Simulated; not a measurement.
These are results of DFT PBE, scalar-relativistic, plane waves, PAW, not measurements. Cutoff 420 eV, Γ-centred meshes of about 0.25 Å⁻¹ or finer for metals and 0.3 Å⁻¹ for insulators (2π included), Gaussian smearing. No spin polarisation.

This relaxed ZrTa2N4 cell comes from a structure search over trial cells.

```cif
data_structure
_symmetry_space_group_name_H-M 'P2/m'
_symmetry_Int_Tables_number 10
_cell_length_a 5.2800
_cell_length_b 3.1260
_cell_length_c 5.4867
_cell_angle_alpha 90.000
_cell_angle_beta 107.689
_cell_angle_gamma 90.000
_cell_volume 86.28
loop_
_atom_site_label
_atom_site_type_symbol
_atom_site_symmetry_multiplicity
_atom_site_Wyckoff_symbol
_atom_site_fract_x
_atom_site_fract_y
_atom_site_fract_z
_atom_site_occupancy
Zr1 Zr 1 a 0.00000 0.00000 0.00000 1
Ta1 Ta 1 g 0.50000 0.00000 0.50000 1
Ta2 Ta 1 f 0.00000 0.50000 0.50000 1
N1 N 2 m 0.23030 0.00000 0.71793 1
N2 N 2 n 0.74398 0.50000 0.73901 1
```

Q: Is this structure dynamically stable?

A: As far as tested, yes. The phonons on a 1×2×1 q mesh of the computed 7-atom cell show no imaginary mode. (Phonon run: 6×10×6 k mesh, Gaussian smearing of 0.10 eV.) After random moves of the atoms it relaxes back. The optical modes at Γ run from 58 to 619 cm⁻¹. Zr has 6 N at 2.24–2.27 Å, 2 Zr at 3.13 Å and 6 Ta at 3.16–3.18 Å; Ta on its first site is surrounded by 6 N at 2.12–2.19 Å, 6 Ta at 3.07–3.13 Å and 2 Zr at 3.18 Å; Ta on its second site is surrounded by 6 N at 2.11–2.15 Å, 6 Ta at 3.07–3.13 Å and 4 Zr at 3.16 Å; N on its first site is surrounded by 3 Ta at 2.11–2.12 Å and 1 Zr at 2.24 Å; 1 more site not described. The phonon run warned that its eigensolver hadn't fully converged.

Spin–orbit coupling, which can matter for Ta, is left out. Phonons of metals hang on the k mesh and the smearing.

Wall-clock times, where recorded: PBE cell relaxation (7 atoms), 47 s on one thread; PBE phonon run, 3.2 min on 3 threads. They ran on AMD EPYC 9R45 (Zen 5). Launch command of the longer: `dft run input.yaml --threads 3 --pin off --max-ram 7680MiB --backend cpu --events-out ev --progress --plain --runs-dir out`. This isn't a like-for-like benchmark. The hosts were shared, and the program was a development build.
